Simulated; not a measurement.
# KBe, before and after

The guess for KBe was made by a generator: sheets of the ZnSn type as a bilayer (elements of the layers in order: KBe (ZnSn type), KBe (ZnSn type)). A sheet's type names the database crystal that the layer was cut from. Lengths were set from tabulated atomic sizes, so they are only a guess.

This is a two-dimensional sheet: the third axis spans vacuum and isn't periodic. Symmetry isn't written into the files.

start.cif

```cif
data_structure
_symmetry_space_group_name_H-M 'P 1'
_symmetry_Int_Tables_number 1
_cell_length_a 5.2964
_cell_length_b 5.2964
_cell_length_c 18.0000
_cell_angle_alpha 90.000
_cell_angle_beta 90.000
_cell_angle_gamma 120.000
_cell_volume 437.28
loop_
_atom_site_label
_atom_site_type_symbol
_atom_site_fract_x
_atom_site_fract_y
_atom_site_fract_z
_atom_site_occupancy
K1 K 0.33333 0.66667 0.39500 1
K2 K 0.66667 0.33333 0.60500 1
Be1 Be 0.00000 0.00000 0.39500 1
Be2 Be 0.33333 0.66667 0.60500 1
```

Method: DFT PBE+D3(BJ), scalar-relativistic, plane waves, PAW. Cutoff 420 eV, Gaussian smearing, Γ-centred meshes. In-plane cell and atoms relax first on a coarse mesh and then on a finer one. In metals the finer mesh still leaves noise of several meV/atom or more. The steps can't lower the symmetry of their start. No spin polarisation.

end.cif

```cif
data_structure
_symmetry_space_group_name_H-M 'P 1'
_symmetry_Int_Tables_number 1
_cell_length_a 3.9562
_cell_length_b 3.9562
_cell_length_c 34.1540
_cell_angle_alpha 90.000
_cell_angle_beta 90.000
_cell_angle_gamma 120.000
_cell_volume 462.94
loop_
_atom_site_label
_atom_site_type_symbol
_atom_site_fract_x
_atom_site_fract_y
_atom_site_fract_z
_atom_site_occupancy
K1 K 0.33333 0.66667 0.18268 1
K2 K 0.66667 0.33333 0.33628 1
Be1 Be 0.00000 0.00000 0.26532 1
Be2 Be 0.33333 0.66667 0.26978 1
```

The symmetry stays p3m1 (No. 69). The area per atom shrinks by 44.2 %, from 6.1 to 3.4 Å². The shortest distance goes from 3.06 Å (K–Be) to 2.29 Å (Be–Be). The energy falls by about 0.88 eV/atom (the start's value is from the coarse mesh). The program sets the height of the box itself, so the height of the cell differs between start and end.

```
Layer group                                : p3m1 (No. 69)
In-plane cell                              : a = 3.956 Å, b = 3.956 Å, γ = 120.0°
Area per atom                              : 3.39 Å²
Thickness between the outermost nuclei     : 5.25 Å
Formation energy                           : +0.95 eV/atom
Gap on the 12×12×1 mesh of the 4-atom cell : 0 eV (a metal)
```

Energies over the elements count from the elements' standard structures at the same level, with no fitted energy shifts. It can't be a ground state, since the elements alone are lower.

The last run used Gaussian smearing of 0.10 eV. A structure relaxed within its symmetry needn't be a true minimum. In all, the 4 runs took 9.7 min on 1 thread of Intel(R) Xeon(R) Processor @ 2.50GHz (Skylake/Cascade Lake), with other jobs on the host.
